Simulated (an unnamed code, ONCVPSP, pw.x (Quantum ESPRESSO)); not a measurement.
# Equation-of-state test of one ONCV potential (Be)

- Element: beryllium
- Generator: ONCVPSP 4.0.1.1 (patched build)
- Type: optimised norm-conserving Vanderbilt (ONCV)
- Functional: PBE
- Relativity: scalar-relativistic
- Frozen core: [He]
- Valence charge: 2
- Reference configuration: 2s2
- Partial waves: 2s: rc 2.15 bohr, ncon 3, nbas 8, qcut 3.7 1/bohr, 2 projectors, debl 0.3 Ha; p scattering state at 0.47 Ha: rc 1.65 bohr, ncon 5, nbas 10, qcut 4.4 1/bohr, 2 projectors, debl 1.3 Ha; d scattering state at 0.41 Ha: rc 1.75 bohr, ncon 4, nbas 7, qcut 6.2 1/bohr, 2 projectors, debl 1.8 Ha
- Local potential: polynomial inside 1.65 bohr (lpopt 5, dvloc0 -1 Ha)
- Core correction: Teter function, fcfact 3.25, rcfact 1.65

In the p channel the program set the typed energies aside and used 0.050, 1.350 Ha.

Atomic tests: cutoffs needed: 4.3 Ha and 6.0 Ha (the cutoffs (Ha) at which the residual kinetic energy of the hardest occupied pseudo-wave falls to 1 and 0.1 mHa per electron) The cutoffs count occupied waves only; projector 2 of the p channel, the hardest unoccupied one, needs 17 Ha at the loose tolerance.; ghost test: no bound ghost flagged; no localised positive-energy state flagged; largest excitation error: +3.3 meV (all-electron minus pseudo) for 2s1, out of 4 test configurations.

Crystal test: bcc Be in pw.x 7.5, no spin, 18³ k-points, Fermi–Dirac smearing 0.01 Ry, cutoffs 50/200 Ry. The reference is all-electron LAPW (unnamed code) with the same functional, mesh and smearing; V0 and B0 come from Birch–Murnaghan fits to the pressures at five volumes. Errors are pseudo minus all-electron; Δ is the rms difference of the E(V) curves that follow from these fits, minima aligned, over ±6 % about the mean V0. Mesh and smearing are coarse, so the numbers serve the comparison and aren't converged zero-temperature values; the lattice is a test structure that the element need not adopt.

All-electron: a0 = 2.501 Å (V0 = 7.82 Å³/atom), B0 = 122.0 GPa.

Q: How far does the potential miss the all-electron equation of state?

A: mean pressure error (GPa): -1.99; a0 (Å): 2.488; a0 error (%): -0.54; B0 error (%): +4.0; Δ (meV/atom): 3.4. The largest radius (2.15 bohr) exceeds half the bond length (2.05 bohr), so the spheres overlap, which is one possible source of error among others. This is a poor potential for the solid.

```json
{"V (Å³/atom)": "7.430", "P all-electron (GPa)": "6.89", "P pseudo (GPa)": "4.79"}
{"V (Å³/atom)": "7.625", "P all-electron (GPa)": "3.27", "P pseudo (GPa)": "1.23"}
{"V (Å³/atom)": "7.821", "P all-electron (GPa)": "0.04", "P pseudo (GPa)": "-1.95"}
{"V (Å³/atom)": "8.017", "P all-electron (GPa)": "-2.85", "P pseudo (GPa)": "-4.78"}
{"V (Å³/atom)": "8.212", "P all-electron (GPa)": "-5.43", "P pseudo (GPa)": "-7.30"}
```

Q: At the middle volume, how do free energy and pressure move when the wave cutoff is lowered (ecutrho kept at four times it)?

A:

```csv
cutoff (Ry),shift of F (meV/atom),shift of P (GPa)
22,+18.7,-0.23
30,+12.4,+0.58
40,+6.4,-0.07
```

Input at the middle volume:

```
&control
  calculation='scf', prefix='x', pseudo_dir='./', outdir='./tmp', tstress=.true., disk_io='none'
/
&system
  ibrav=0, nat=1, ntyp=1, ecutwfc=50, ecutrho=200, nbnd=8,
  occupations='smearing', smearing='fd', degauss=0.01
/
&electrons
  conv_thr=1e-09, mixing_beta=0.4, electron_maxstep=70
/
ATOMIC_SPECIES
Be 1.0 Be.UPF
CELL_PARAMETERS angstrom
  -1.25045317 1.25045317 1.25045317
  1.25045317 -1.25045317 1.25045317
  1.25045317 1.25045317 -1.25045317
ATOMIC_POSITIONS crystal
Be 0.0000 0.0000 0.0000
K_POINTS automatic
18 18 18 0 0 0
```

```bash
pw.x < Be.scf.in > Be.scf.out
```

Lines of the output:

```
Message from routine setup:
     using ibrav=0 with symmetry is DISCOURAGED, use correct ibrav instead
     lattice parameter (alat)  =       4.0929  a.u.
     unit-cell volume          =      52.7787 (a.u.)^3
     number of electrons       =         2.00
     number of Kohn-Sham states=            8
     kinetic-energy cutoff     =      50.0000  Ry
     charge density cutoff     =     200.0000  Ry
     scf convergence threshold =      1.0E-09
     Exchange-correlation= PBE
     number of k points=   195  Fermi-Dirac smearing, width (Ry)=  0.0100
     iteration #  1     ecut=    50.00 Ry     beta= 0.40
     total energy              =      -2.45228456 Ry
     estimated scf accuracy    <       0.00018098 Ry
     iteration #  2     ecut=    50.00 Ry     beta= 0.40
     total energy              =      -2.45235456 Ry
     estimated scf accuracy    <       0.00006224 Ry
     iteration #  3     ecut=    50.00 Ry     beta= 0.40
     total energy              =      -2.45235744 Ry
     estimated scf accuracy    <       0.00000011 Ry
     iteration #  4     ecut=    50.00 Ry     beta= 0.40
     the Fermi energy is     9.0137 ev
!    total energy              =      -2.45235751 Ry
     estimated scf accuracy    <          7.8E-10 Ry
     smearing contrib. (-TS)   =      -0.00063836 Ry
     The total energy is F=E-TS. E is the sum of the following terms:
     one-electron contribution =       2.04989489 Ry
     hartree contribution      =       0.00103463 Ry
     xc contribution           =      -1.42248626 Ry
     ewald contribution        =      -3.08016240 Ry
     convergence has been achieved in   4 iterations
          total   stress  (Ry/bohr**3)                   (kbar)     P=      -19.52
     Message from routine punch:
     Nothing written, as per user request (disk_io='none')
```

The run at the middle volume (195 k-points, 4 iterations) took about 5.4 s on one core of a shared host (Neoverse-N1, 64 threads, 124 GiB, load 57).
